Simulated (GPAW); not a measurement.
Here is a GPAW 26.7.0 calculation.

run.py

```python
import numpy as np
from ase import Atoms
from gpaw import PW
from gpaw.dft import DFT
from gpaw.hubbard import aoom

atoms = Atoms(['Nd', 'N'],
              cell=[[3.3862792205, 0.0, 0.0],
                    [-1.6931396103, 2.9326038293, 0.0],
                    [0.0, 0.0, 3.30484075]],
              scaled_positions=[[0.0, 0.0, 0.0],
                                [0.6666666667, 0.3333333333, 0.5]],
              pbc=True)
atoms.set_initial_magnetic_moments([3.0, 0.0])

dft = DFT(atoms,
          mode=PW(600),
          xc='LDA',
          kpts={'size': (6, 6, 6), 'gamma': True},
          occupations={'name': 'methfessel-paxton', 'order': 0, 'width': 0.05},
          setups={'Nd': ':f,1.5'},
          nbands=25,
          convergence={'density': 0.0001, 'energy': 1e-05},
          maxiter=120,
          txt='gpaw.txt')
print(f'Energy: {dft.calculate_energy():.6f} eV')
print('Forces (eV/A):')
print(dft.calculate_forces().round(4))
print('Stress (eV/A^3):', dft.calculate_stress().round(6))
print('Moments:', dft.magmoms()[1][:, 2].round(3))
dft.write_converged()
dft.write_gpw_file('gs.gpw')
for a, l in {0: 3}.items():
    setup = dft.setups[a]
    for s, D_ii in enumerate(dft.density.D_asii[a]):
        n_mm = aoom(D_ii, l, setup.l_j, setup.n_j, setup.N0_q)[0]
        print(f'atom {a} spin {s} trace {n_mm.trace():.4f} eigenvalues', *np.linalg.eigvalsh(n_mm).round(3))
        np.savetxt(f'occupation-{a}-{s}.dat', n_mm, fmt='%8.4f')
```

Potentials or basis: the program's PAW data sets (release 1.2.1) made for this functional, pw.

The run is started by

```bash
$ OMP_NUM_THREADS=1 python run.py
```

(1) Predict the net moment.

(2) What does it give for the band gap on the k mesh?

Answers

(1) 3.00 μB per cell.

(2) none (metal or under the smearing width).

Caveat: the cutoff is short for stress and forces, so pressures can be off by a GPa or more; one-centre terms of the f shell are cut off; the magnetic or orbital state may not be the lowest; spin-orbit coupling is left out, which moves the levels of the heavy elements.

Run time: the GPAW run behind this (2 atoms in its input) took 73 s of wall time on one thread of Intel Xeon at 2.5 GHz (Skylake/Cascade Lake). The host was shared with other jobs.
